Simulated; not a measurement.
Input of a run:

Contents of input.yaml:

```yaml
crystal:
  lattice:
    - [0.0, 2.72794754, 2.72794754]
    - [2.72794754, 0.0, 2.72794754]
    - [2.72794754, 2.72794754, 0.0]
  atoms:
    - { symbol: Pd, position: [0.5, 0.5, 0.5] }
    - { symbol: S, position: [0.0, 0.0, 0.0] }
kpoints:
  mp_grid: { grid: [8, 8, 8] }
scf:
  occupations: { method: fermi_dirac, width: 0.05 }
hamiltonian:
  xc: pbe
  pseudopotentials: { kind: all_electron, lapw: { basis_error: 0.001 } }
output:
  forces: true
  stress: true
  eigenvalues: true
  populations: true
```

Potentials or basis: all-electron LAPW, scalar-relativistic.

The run is started by

```sh
$ dft run input.yaml --threads 1 --pin off --max-ram 3072MiB --backend cpu --events-out ev --progress --plain --runs-dir out
```

Problem. Estimate the band gap on the k mesh.

Solution. None (metal or under the smearing width).

Problem. Predict the Loewdin charges.

Solution. Pd +0.94; S -0.74 e.

Cost: the PBE single point behind this (2 atoms in its input) took 6 s of wall time on one thread of Arm Neoverse V1, with a peak memory of 0.28 GiB. The host was shared, and the program was a development build.
